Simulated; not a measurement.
Method: DFT PBE, scalar-relativistic, plane waves, PAW. Settings: cutoff 420 eV, Γ-centred meshes spaced at most about 0.3 Å⁻¹, and about 0.25 Å⁻¹ or finer for metals (2π included), Gaussian smearing. No spin polarisation.

All energies are static (0 K, no zero-point motion).

Compare these two cells of In3F, each relaxed at this level.

1.

```yaml
crystal:
  lattice:
    - [-2.48020, 2.48020, 3.66074]
    - [2.48020, -2.48020, 3.66074]
    - [2.48020, 2.48020, -3.66074]
  atoms:
    - { symbol: In, position: [0.50000, 0.50000, 0.00000] }
    - { symbol: In, position: [0.25000, 0.75000, 0.50000] }
    - { symbol: In, position: [0.75000, 0.25000, 0.50000] }
    - { symbol: F, position: [0.00000, 0.00000, 0.00000] }
```

2.

```yaml
crystal:
  lattice:
    - [4.54483, 0.00000, 0.00000]
    - [0.00000, 4.54483, 0.00000]
    - [0.00000, 0.00000, 4.54483]
  atoms:
    - { symbol: In, position: [0.00000, 0.50000, 0.50000] }
    - { symbol: In, position: [0.50000, 0.00000, 0.50000] }
    - { symbol: In, position: [0.50000, 0.50000, 0.00000] }
    - { symbol: F, position: [0.00000, 0.00000, 0.00000] }
```

**Question.** Which would you expect to be lower, and how large is the difference?

**Answer.** Cell 1 is lower, by 44 meV/atom. Cell 1 has space group I4/mmm (No. 139), 22.5 Å³/atom and no gap on its mesh; cell 2 has space group Pm-3m (No. 221), 23.5 Å³/atom and no gap. Counting In atoms around F (those within 1.25 times the shortest such distance or 1.15 times the sum of covalent radii; a plus sign parts nearer from farther groups; the shortest distance is added where it is long for a bond), cell 1 has F 8+6 from 3.1 Å and cell 2 has F 12 from 3.2 Å. The denser one is the lower, and pressure would at first widen the difference. In cell 1, around In on a site of symmetry 4/mmm lie 8 In at 3.08 Å and 6 F at 3.51–3.66 Å; In on a site of symmetry -4m2 has 4 F at 3.08 Å, 4 In at 3.08 Å and 6 In at 3.51–3.66 Å; F has 8 In at 3.08 Å and 6 In at 3.51–3.66 Å (long contacts). In cell 2, In has 4 F at 3.21 Å and 8 In at 3.21 Å; F has 12 In at 3.21 Å (long contacts). Both come from invented guesses. The lowest form computed isn't among them: it has space group Im-3m (No. 229), 24.4 Å³/atom and lies 72 meV/atom below the best shown.

Cells relaxed within their symmetry can be saddle points. Some types were kept out of the candidates beforehand, so the set may lack a known form.
